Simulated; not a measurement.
Computed with DFT PBE, scalar-relativistic, plane waves, PAW. All cells share a 420 eV cutoff and Γ-centred k meshes spaced at most about 0.3 Å⁻¹ (2π included). No spin polarisation in the final relaxations.

These are static total energies at zero pressure. All come from trial cells, and lower structures may exist.

**Question.** These unrelaxed guesses for Zn3CdSe4 are each relaxed within their symmetry. Order them by the energy at which they end, lowest first.
A.

```cif
data_structure
_symmetry_space_group_name_H-M 'P3m1'
_symmetry_Int_Tables_number 156
_cell_length_a 4.0012
_cell_length_b 4.0012
_cell_length_c 13.0545
_cell_angle_alpha 90.000
_cell_angle_beta 90.000
_cell_angle_gamma 120.000
_cell_volume 181.00
loop_
_atom_site_label
_atom_site_type_symbol
_atom_site_symmetry_multiplicity
_atom_site_Wyckoff_symbol
_atom_site_fract_x
_atom_site_fract_y
_atom_site_fract_z
_atom_site_occupancy
Zn1 Zn 1 a 0.00000 0.00000 0.74998 1
Zn2 Zn 1 c 0.66667 0.33333 0.49998 1
Zn3 Zn 1 c 0.66667 0.33333 0.99998 1
Cd1 Cd 1 a 0.00000 0.00000 0.24998 1
Se1 Se 1 a 0.00000 0.00000 0.43795 1
Se2 Se 1 a 0.00000 0.00000 0.93795 1
Se3 Se 1 c 0.66667 0.33333 0.18795 1
Se4 Se 1 c 0.66667 0.33333 0.68795 1
```

B.

```cif
data_structure
_symmetry_space_group_name_H-M 'I-42m'
_symmetry_Int_Tables_number 121
_cell_length_a 5.6567
_cell_length_b 5.6567
_cell_length_c 11.3133
_cell_angle_alpha 90.000
_cell_angle_beta 90.000
_cell_angle_gamma 90.000
_cell_volume 362.00
loop_
_atom_site_label
_atom_site_type_symbol
_atom_site_symmetry_multiplicity
_atom_site_Wyckoff_symbol
_atom_site_fract_x
_atom_site_fract_y
_atom_site_fract_z
_atom_site_occupancy
Zn1 Zn 2 a 0.00000 0.00000 0.00000 1
Zn2 Zn 4 d 0.50000 0.00000 0.25000 1
Cd1 Cd 2 b 0.50000 0.50000 0.00000 1
Se1 Se 8 i 0.75000 0.75000 0.37500 1
```

**Answer.** B (ends in I-42m, 0 meV/atom), A (ends in P3m1, 15 meV/atom).

Cells relaxed within their symmetry can be saddle points. Some candidate types were left out of the draw beforehand, so a known form may be missing.

Timing: of two of the runs behind this (PBE cell relaxation; inputs of 8 atoms), the shorter took 3.1 min of wall time and the longer 4.3 min, on one thread of Arm Neoverse V2. Launch command: `dft run input.yaml --threads 1 --pin off --max-ram 2560MiB --backend cpu --events-out ev --progress --plain --runs-dir out`. The hosts were shared with other jobs. The program was a development build.
